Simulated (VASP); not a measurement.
# NaF in VASP: relaxation of the atoms with PBE

Aim: the relaxation of the atoms of NaF with PBE.

Everything below comes from runs of VASP 6.6.1. Logs are shortened: lines on timing, memory, paths and dates and some standing lists are left out, and cuts for length are marked.

## (1) Starting point

The cell holds a slab with vacuum, 18 atoms: a = 3.319 Å, b = 3.319 Å, c = 32.775 Å, α = 90.00°, β = 90.00°, γ = 90.00°.

The cell was built by a generator and needn't be a form met in nature.

## (2) Relaxation of the atoms, PBE

Contents of INCAR:

```
SYSTEM = NaF
ALGO = Normal ; DIPOL = 0.5 0.5 0.500
EDIFF = 1E-7 ; EDIFFG = -0.01
ENCUT = 520 ; GGA = PE
IBRION = 2 ; IDIPOL = 3
ISIF = 2 ; ISMEAR = 0
KPAR = 4 ; LASPH = .TRUE.
LCHARG = .FALSE. ; LDIPOL = .TRUE.
LREAL = .FALSE. ; LWAVE = .FALSE.
NELM = 120 ; NSW = 90
PREC = Accurate ; SIGMA = 0.03
```

Contents of KPOINTS:

```
k-points
0
G
  8 8 1
  0 0 0
```

Contents of POSCAR:

```
NaF
1.0
    3.3190602400      0.0000000000      0.0000000000
    0.0000000000      3.3190602400      0.0000000000
    0.0000000000      0.0000000000     32.7754400000
Na F
9 9
Direct
    0.0000000000      0.0000000000      0.2135745500
    0.5000000000      0.5000000000      0.2851809200
    0.0000000000      0.0000000000      0.3567872800
    0.5000000000      0.5000000000      0.4283936400
    0.0000000000      0.0000000000      0.5000000000
    0.5000000000      0.5000000000      0.5716063600
    1.0000000000      1.0000000000      0.6432127200
    0.5000000000      0.5000000000      0.7148190800
    0.0000000000      0.0000000000      0.7864254500
    0.5000000000      0.5000000000      0.2135745500
    0.0000000000      0.0000000000      0.2851809200
    0.5000000000      0.5000000000      0.3567872800
    0.0000000000      0.0000000000      0.4283936400
    0.5000000000      0.5000000000      0.5000000000
    1.0000000000      1.0000000000      0.5716063600
    0.5000000000      0.5000000000      0.6432127200
    0.0000000000      0.0000000000      0.7148190800
    0.5000000000      0.5000000000      0.7864254500
```

Potentials or basis: VASP PAW PBE potentials, release 64 (Na_pv, F).

The run is started by

```
cat potpaw_PBE.64/Na_pv/POTCAR potpaw_PBE.64/F/POTCAR > POTCAR
mpirun -np 4 vasp_std > vasp.out
```

OUTCAR:

```text
SYSTEM = NaF
   EDIFF = 1E-7
   EDIFFG = -0.01
   ENCUT = 520
   GGA = PE
   IBRION = 2
   ISIF = 2
   ISMEAR = 0
   LASPH = .TRUE.
   LREAL = .FALSE.
   NELM = 120
   NSW = 90
   PREC = Accurate

 ion  position               nearest neighbor table
   1  0.000  0.000  0.214-  10 2.35  10 2.35  10 2.35  10 2.35  11 2.35
   2  0.500  0.500  0.285-  12 2.35  11 2.35  11 2.35  11 2.35  11 2.35  10 2.35
   3  0.000  0.000  0.357-  11 2.35  13 2.35  12 2.35  12 2.35  12 2.35  12 2.35
   4  0.500  0.500  0.428-  14 2.35  12 2.35  13 2.35  13 2.35  13 2.35  13 2.35
   5  0.000  0.000  0.500-  13 2.35  15 2.35  14 2.35  14 2.35  14 2.35  14 2.35
   6  0.500  0.500  0.572-  14 2.35  16 2.35  15 2.35  15 2.35  15 2.35  15 2.35
   7  0.000  0.000  0.643-  17 2.35  15 2.35  16 2.35  16 2.35  16 2.35  16 2.35
   8  0.500  0.500  0.715-  16 2.35  17 2.35  17 2.35  17 2.35  17 2.35  18 2.35
   9  0.000  0.000  0.786-  18 2.35  18 2.35  18 2.35  18 2.35  17 2.35
  10  0.500  0.500  0.214-   1 2.35   1 2.35   1 2.35   1 2.35   2 2.35
  11  0.000  0.000  0.285-   3 2.35   2 2.35   2 2.35   2 2.35   2 2.35   1 2.35
  12  0.500  0.500  0.357-   2 2.35   4 2.35   3 2.35   3 2.35   3 2.35   3 2.35
  13  0.000  0.000  0.428-   5 2.35   3 2.35   4 2.35   4 2.35   4 2.35   4 2.35
  14  0.500  0.500  0.500-   4 2.35   6 2.35   5 2.35   5 2.35   5 2.35   5 2.35
  15  0.000  0.000  0.572-   5 2.35   7 2.35   6 2.35   6 2.35   6 2.35   6 2.35
  16  0.500  0.500  0.643-   8 2.35   6 2.35   7 2.35   7 2.35   7 2.35   7 2.35
  17  0.000  0.000  0.715-   7 2.35   8 2.35   8 2.35   8 2.35   8 2.35   9 2.35
  18  0.500  0.500  0.786-   9 2.35   9 2.35   9 2.35   9 2.35   8 2.35

  LATTYP: Found a simple tetragonal cell.
 ALAT       =     3.3190602400
 C/A-ratio  =     9.8749156779

  Lattice vectors:

 A1 = (   3.3190602400,   0.0000000000,   0.0000000000)
 A2 = (   0.0000000000,   3.3190602400,   0.0000000000)
 A3 = (   0.0000000000,   0.0000000000,  32.7754400000)

Analysis of symmetry for initial positions (statically):
=====================================================================
 Subroutine PRICEL returns:
 Original cell was already a primitive cell.

 Routine SETGRP: Setting up the symmetry group for a
 simple tetragonal supercell.

 Subroutine GETGRP returns: Found 16 space group operations
 (whereof 16 operations were pure point group operations)
 out of a pool of 16 trial point group operations.

The static configuration has the point symmetry D_4h.

Analysis of symmetry for dynamics (positions and initial velocities):
=====================================================================
[... 175 lines left out ...]

 Free energy of the ion-electron system (eV)
  ---------------------------------------------------
  ext. energy  EPLUGINS =         0.00000000
  ---------------------------------------------------
  free energy    TOTEN  =       -76.74717951 eV

  energy without entropy =      -76.74717951  energy(sigma->0) =      -76.74717951

------------------------ aborting loop because EDIFF is reached ----------------------------------------

  FORCE on cell =-STRESS in cart. coord.  units (eV):
  Direction    XX          YY          ZZ          XY          YZ          ZX
  --------------------------------------------------------------------------------------
  -------------------------------------------------------------------------------------
  Total       -1.0530076     -1.0530076     -0.0153002      0.0000000      0.0000000      0.0000000
  in kB       -4.6726504     -4.6726504     -0.0678936      0.0000000      0.0000000      0.0000000
  external PRESSURE =      -3.1377315 kB  Pullay stress =       0.0000000 kB
[... 143 lines left out ...]
--------------------------------------- Ionic step        4  -------------------------------------------

 number of electron     126.0000010 magnetization

 dipolmoment           0.000000      0.000000     -0.000000 electrons x Angstroem

------------------------ aborting loop because EDIFF is reached ----------------------------------------

  FORCE on cell =-STRESS in cart. coord.  units (eV):
  Direction    XX          YY          ZZ          XY          YZ          ZX
  --------------------------------------------------------------------------------------
  -------------------------------------------------------------------------------------
  Total       -1.0507873     -1.0507873     -0.0255237      0.0000000      0.0000000     -0.0000000
  in kB       -4.6627980     -4.6627980     -0.1132595      0.0000000      0.0000000     -0.0000000
  external PRESSURE =      -3.1462852 kB  Pullay stress =       0.0000000 kB
[... 39 lines left out ...]
--------------------------------------- Ionic step        5  -------------------------------------------

 number of electron     126.0000010 magnetization

 dipolmoment           0.000000      0.000000      0.000000 electrons x Angstroem

 Free energy of the ion-electron system (eV)
  ---------------------------------------------------
  ext. energy  EPLUGINS =         0.00000000
  ---------------------------------------------------
  free energy    TOTEN  =       -76.74935375 eV

  energy without entropy =      -76.74935375  energy(sigma->0) =      -76.74935375

 E-fermi :  -3.6047     XC(G=0):  -6.0865

 val. band max:       -3.8324143971   @ k =   0.0000   0.0000   0.0000
 cond. band min:       1.8574788670   @ k =   0.0000   0.0000   0.0000
 fundamental gap:      5.6898932640
 Fermi energy:        -3.6046657013

 k-point     1 :       0.0000    0.0000    0.0000
  band No.  band energies     occupation
      1     -23.4644      2.00000
      2     -23.4625      2.00000
      3     -23.3414      2.00000
      4     -23.3188      2.00000
      5     -23.2746      2.00000
      6     -23.2490      2.00000
[... 1159 lines left out ...]
     74       9.0020      0.00000
     75       9.0024      0.00000

------------------------ aborting loop because EDIFF is reached ----------------------------------------

 vacuum level on the upper side and lower side of the slab       (xc-potential included)        -0.010        -0.010

  FORCE on cell =-STRESS in cart. coord.  units (eV):
  Direction    XX          YY          ZZ          XY          YZ          ZX
  --------------------------------------------------------------------------------------
  -------------------------------------------------------------------------------------
  Total       -1.0513183     -1.0513183     -0.0299938      0.0000000      0.0000000     -0.0000000
  in kB       -4.6651544     -4.6651544     -0.1330956      0.0000000      0.0000000     -0.0000000
  external PRESSURE =      -3.1544681 kB  Pullay stress =       0.0000000 kB
[... 33 lines left out ...]
  FREE ENERGIE OF THE ION-ELECTRON SYSTEM (eV)
  ---------------------------------------------------
  free  energy   TOTEN  =       -76.7493537471 eV

  energy  without entropy=      -76.7493537471  energy(sigma->0) =      -76.74935375

 reached required accuracy - stopping structural energy minimisation

 vacuum level on the upper side and lower side of the slab         2.956         2.956
```

OSZICAR:

```text
N       E                     dE             d eps       ncg     rms          rms(c)
DAV:   1     0.174964305485E+04    0.17496E+04   -0.65176E+04  2370   0.187E+03
DAV:   2     0.182958020280E+03   -0.15667E+04   -0.15115E+04  2586   0.532E+02
DAV:   3    -0.722509077672E+02   -0.25521E+03   -0.25187E+03  2640   0.232E+02
[... 80 lines left out ...]
DAV:   5    -0.767493540044E+02    0.36519E-05   -0.33181E-06  2177   0.769E-02    0.193E-03
DAV:   6    -0.767493535060E+02    0.49837E-06   -0.53094E-06  3171   0.430E-02    0.172E-03
DAV:   7    -0.767493538533E+02   -0.34727E-06   -0.46001E-06  2863   0.125E-02    0.237E-03
DAV:   8    -0.767493537199E+02    0.13337E-06   -0.26795E-07  2062   0.101E-02    0.199E-03
DAV:   9    -0.767493538310E+02   -0.11111E-06   -0.11792E-06  2048   0.225E-02    0.256E-03
DAV:  10    -0.767493537471E+02    0.83966E-07   -0.37527E-07  2174   0.894E-03
   5 F= -.76749354E+02 E0= -.76749354E+02  d E =-.133024E-03
```

CONTCAR:

```text
NaF
   1.00000000000000
     3.3190602400000002    0.0000000000000000    0.0000000000000000
     0.0000000000000000    3.3190602400000002    0.0000000000000000
     0.0000000000000000    0.0000000000000000   32.7754400000000032
  Na              F
     9     9
Direct
     0.0000000000000000    0.0000000000000000    0.2139297874892306
     0.5000000000000000    0.5000000000000000    0.2850484543162013
     1.0000000000000000    0.0000000000000000    0.3567722538174519
     0.5000000000000000    0.5000000000000000    0.4283874569801210
     0.0000000000000000    0.0000000000000000    0.5000000000000000
     0.5000000000000000    0.5000000000000000    0.5716125430198790
[... 10 lines left out ...]
     0.0000000000000000    0.0000000000000000    0.7148147639321820
     0.5000000000000000    0.5000000000000000    0.7868477332534535

  0.00000000E+00  0.00000000E+00  0.00000000E+00
  0.00000000E+00  0.00000000E+00  0.00000000E+00
  0.00000000E+00  0.00000000E+00  0.00000000E+00
  0.00000000E+00  0.00000000E+00  0.00000000E+00
  0.00000000E+00  0.00000000E+00  0.00000000E+00
  0.00000000E+00  0.00000000E+00  0.00000000E+00
[... 10 lines left out ...]
  0.00000000E+00  0.00000000E+00  0.00000000E+00
  0.00000000E+00  0.00000000E+00  0.00000000E+00
```

Wall time 7.5 min (4 MPI ranks of Intel Xeon 6975P-C (Granite Rapids), shared host); peak memory 0.64 GiB.

What came out:

| Item | Value |
| --- | --- |
| Free energy | -76.7494 eV |
| Energy gained by relaxing | 0.1 meV/atom |
| Ionic steps | 5 |
| Largest force after relaxing | 0.007 eV/Å |
| Band gap on the k mesh | 5.69 eV, direct |

Forces on the atoms (eV/Å):
```
Na   0.000  0.000 -0.005
Na   0.000  0.000 -0.003
Na   0.000  0.000  0.002
Na   0.000  0.000 -0.001
Na   0.000  0.000  0.000
Na   0.000  0.000  0.001
Na   0.000  0.000 -0.002
Na   0.000  0.000  0.003
Na   0.000  0.000  0.005
F    0.000  0.000 -0.003
F    0.000  0.000 -0.007
F    0.000  0.000 -0.007
F    0.000  0.000 -0.001
F    0.000  0.000  0.000
F    0.000  0.000  0.001
F    0.000  0.000  0.007
F    0.000  0.000  0.007
F    0.000  0.000  0.003
```

The path:
| step | energy change (eV) | largest force (eV/Å) | pressure (GPa) |
| --- | --- | --- | --- |
| 1 | 0.0000 | 0.0877 | -0.31 |
| 2 | -0.0012 | 0.0591 | -0.31 |
| 3 | -0.0020 | 0.0261 | -0.31 |
| 4 | -0.0021 | 0.0150 | -0.31 |
| 5 | -0.0022 | 0.0074 | -0.32 |

Final structure:
```cif
data_structure
_symmetry_space_group_name_H-M 'P 1'
_symmetry_Int_Tables_number 1
_cell_length_a 3.3191
_cell_length_b 3.3191
_cell_length_c 32.7754
_cell_angle_alpha 90.000
_cell_angle_beta 90.000
_cell_angle_gamma 90.000
_cell_volume 361.06
loop_
_atom_site_label
_atom_site_type_symbol
_atom_site_fract_x
_atom_site_fract_y
_atom_site_fract_z
_atom_site_occupancy
Na1 Na 0.00000 0.00000 0.21393 1
Na2 Na 0.50000 0.50000 0.28505 1
Na3 Na 0.00000 0.00000 0.35677 1
Na4 Na 0.50000 0.50000 0.42839 1
Na5 Na 0.00000 0.00000 0.50000 1
Na6 Na 0.50000 0.50000 0.57161 1
Na7 Na 0.00000 0.00000 0.64323 1
Na8 Na 0.50000 0.50000 0.71495 1
Na9 Na 0.00000 0.00000 0.78607 1
F1 F 0.50000 0.50000 0.21315 1
F2 F 0.00000 0.00000 0.28519 1
F3 F 0.50000 0.50000 0.35678 1
F4 F 0.00000 0.00000 0.42839 1
F5 F 0.50000 0.50000 0.50000 1
F6 F 0.00000 0.00000 0.57161 1
F7 F 0.50000 0.50000 0.64322 1
F8 F 0.00000 0.00000 0.71481 1
F9 F 0.50000 0.50000 0.78685 1
```

A hybrid or GW would open this gap; PBE tends to underestimate it.
